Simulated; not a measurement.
CdF2 and a denser form

These are results of DFT PBE, scalar-relativistic, plane waves, PAW, not measurements. Settings: cutoff 420 eV, Γ-centred meshes spaced at most about 0.3 Å⁻¹ (2π included), Gaussian smearing. No spin polarisation.

All energies are static (0 K, no zero-point motion). All cells are relaxed at this level.

```csv
form,space group,conventional cell,V (Å³/atom),E over A (meV/atom)
A,Fm-3m (No. 225),a = 5.481 Å,13.72,0
B,Pnma (No. 62),"a = 5.864 Å, b = 3.692 Å, c = 7.203 Å",12.99,46
```

Question: Estimate the pressure at which B overtakes A in enthalpy, neglecting compression.

Answer: With H = E + PV and fixed volumes, the enthalpies cross at P = ΔE/(V_A − V) for a denser form of volume V). For B: 0.046 eV / 0.73 Å³ = 0.0630 eV/Å³ = 10 GPa. (1 eV/Å³ = 160.2 GPa.) The more open form is usually the softer one, so ΔV shrinks under load and the true crossing tends to lie higher; dense phases that weren't computed may step in before it.

Question: How much more entropy per atom would B need to be favoured over A at 300 K and zero pressure?

Answer: ΔS = ΔE/T = 0.046 eV / 300 K, and with k_B = 8.617×10⁻⁵ eV/K that is 1.8 k_B per atom. Vibrational entropies of polymorphs differ by a few tenths of k_B per atom as a rule, so this is out of reach.

Origin: A, reached from a cell as deposited in COD, among other starts; B, reached from a Materials Project cell.
